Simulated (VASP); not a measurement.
Input of a VASP 6.6.1 run:

Contents of INCAR:

```
PREC = Accurate
ENCUT = 520
EDIFF = 1E-7
ISMEAR = 0
SIGMA = 0.1
LREAL = False
LASPH = True
NELM = 60
ALGO = Fast
ISIF = 3
LWAVE = False
LCHARG = False
GGA = PE
IBRION = 2
NSW = 80
EDIFFG = -0.002
PSTRESS = 180.0
```

KPOINTS

```
Automatic mesh
0
Gamma
  20 20 20
```

POSCAR

```
CdO                                     
1.0
    2.7429661155      0.0000000000     -0.0000000000
   -0.0000000000      2.7429661155      0.0000000000
   -0.0000000000      0.0000000000      2.7429661155
  Cd              O             
     1     1
Direct
     0.0000000000000000    0.0000000000000000    0.0000000000000000
     0.5000000000000000    0.5000000000000000    0.5000000000000000
```

Potentials or basis: VASP PAW PBE potentials, release 64 (Cd, O).

The run is started by

```console
$ cat potpaw_PBE.64/Cd/POTCAR potpaw_PBE.64/O/POTCAR > POTCAR
$ mpirun -np 1 vasp_std > vasp.out
```

(1) Estimate the relaxed cell.

(2) Predict the relaxed volume.

(3) What does it give for the space group after relaxing (to 0.05 Å)?

Answers

(1) a = 2.836 Å, b = 2.836 Å, c = 2.836 Å, α = 90.00°, β = 90.00°, γ = 90.00°.

(2) 11.41 Å³/atom.

(3) Pm-3m (No. 221).

Caveat: the cell is relaxed towards a set pressure, so the enthalpy falls and the energy may rise.

The PBE cell relaxation behind this (2 atoms in its input) took 7.2 min on one MPI rank of Intel Xeon Platinum 8259CL (Skylake/Cascade Lake). The host was shared, so the time is rough.
